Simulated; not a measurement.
# LaRu2: reading a single point

```
Ru La
1.0
    -0.00676    3.96088    3.96944
     3.94936   -0.00053    3.96321
     3.95955    3.96485   -0.01073
Ru La
4 2
Direct
  0.60929 0.67570 0.59874
  0.12150 0.62847 0.64273
  0.62273 0.62961 0.10164
  0.60516 0.17869 0.63377
  0.01082 0.97771 0.05344
  0.24563 0.20842 0.27655
```

Method: r2SCAN, no spin polarisation; PAW, plane waves to 500 eV, 4×4×4 (shifted by 0.5, 0, 0 steps) mesh, fermi-dirac occupations (width 0.1 eV), atoms fixed.

(1) What do density and ELF say about some of the short contacts?

(2) How is the charge shared?

(3) What is the formation energy?

(4) Which atom feels the largest force, and which way?

(5) What does the stress say?

(6) Is there a gap?

Origin: a strained cell with displaced atoms, so it need not be a known compound. Caveats: many states at the Fermi level without spin polarisation, so a magnetic state may lie lower; the k mesh is coarse if the cell is a metal; f levels without a U or exact exchange are poorly placed.

Answers

(1) Ru–Ru at 2.62 Å: least valence density 0.45 e/Å³ and ELF 0.34 there. Ru–La at 2.92 Å: least valence density 0.30 e/Å³ and ELF 0.21 there. La–La at 3.15 Å: least valence density 0.15 e/Å³ and ELF 0.05 there. Both are smooth PAW fields, read partly inside the augmentation spheres.

(2) Bader charges in e: La +1.32, Ru -0.66. In the mean La gives up most and Ru takes most.

(3) 0.04 eV an atom against the elements' usual phases (free molecules for gases, crystals otherwise, with no correction for O₂ or N₂), too near zero to call. Relaxing would lower it.

(4) The largest is on La6: 1.18 eV/Å, components (0.82, -0.01, 0.85). It makes 112° with the line to a nearest neighbour, Ru1 at 2.92 Å.

(5) The pressure is -10.3 GPa (compression positive), so with the atoms held at these fractions the cell would first shrink; the forces are large, so a full relaxation may end otherwise. The principal stresses -11.7, -11.2, -8.2 GPa differ, so its shape would change too.

(6) It is a metal, with about 8.8 states/eV a cell as the mean within 0.25 eV of the Fermi level, mostly Ru d (83 %).

The run behind this (6 atoms in its input) took 64 s (wall time) on 2 threads (processor not recorded). The program was a development build.
